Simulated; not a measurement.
# CaC2-type SrO2

Level of theory: DFT, PBEsol, scalar-relativistic, no spin polarisation; plane waves to 420 eV with PAW datasets, Γ-centred 12×12×12 mesh, 0.05 eV Gaussian smearing; PAW files: the program's generated set soft_2.

```
Sr O
1.0
    -1.75716    1.75716    3.30684
     1.75716   -1.75716    3.30684
     1.75716    1.75716   -3.30684
Sr O
1 2
Cartesian
  0.0000 0.0000 0.0000
  0.0000 0.0000 2.5674
  0.0000 0.0000 4.0463
```

The compound is reported in the structure type of the start.

The cell above was scaled in volume, and shape and atoms were relaxed at each volume within its symmetry. Energies are counted from the cell above.

| V (Å³/atom) | ΔE (meV/atom) | P (GPa) | gap on the mesh (eV) |
| --- | --- | --- | --- |
| 13.07 | ? | ? | ? |
| 13.34 | 1.5 | 1.8 | 2.73 |
| 13.61 | 0.0 | 0.0 | 2.75 |
| 13.89 | 1.3 | -1.6 | 2.78 |
| 14.16 | 5.2 | -2.9 | 2.82 |

Task: Fill in the withheld row.

Result: ΔE (meV/atom): 6.2, P (GPa): 3.8, gap on the mesh (eV): 2.70.

Task: What do the points give for the equilibrium volume, the bulk modulus and its pressure derivative (third-order Birch–Murnaghan)?

Result: V0 = 13.61 Å³/atom, B0 = 83 GPa, B0′ isn't fixed: the energies give 5.6, and a fit of the pressures differs by over 0.35.

B0·V0 = 83.1 GPa × 13.61 Å³ = 7.06 eV/atom sets the scale: near the minimum ΔE ≈ ½ B0 V0 x², with x = V/V0 − 1, and a pressure of 0.8 GPa squeezes the volume by about 1 %. At the ends of the curve: x = −4.0 % predicts 5.7 meV/atom and the run gives 6.2; x = +4.0 % predicts 5.6 meV/atom and the run gives 5.2. The lopsidedness is anharmonic: atoms resist being pushed together more than being pulled apart.

Semilocal functionals underestimate band gaps, commonly by a third or more.

Wall time of the runs with 3 atoms in the input, where recorded: PBEsol single point, 11 s; PBEsol fixed-volume relaxation (4 runs), 15 to 17 s each. They ran on 4 threads of Arm Neoverse N1. Launch command: `dft run input.yaml --threads 4 --pin off --max-ram 4096MiB --backend cpu --events-out ev --progress --plain --runs-dir out`. This isn't a like-for-like benchmark. The hosts were shared, and the program was a development build.
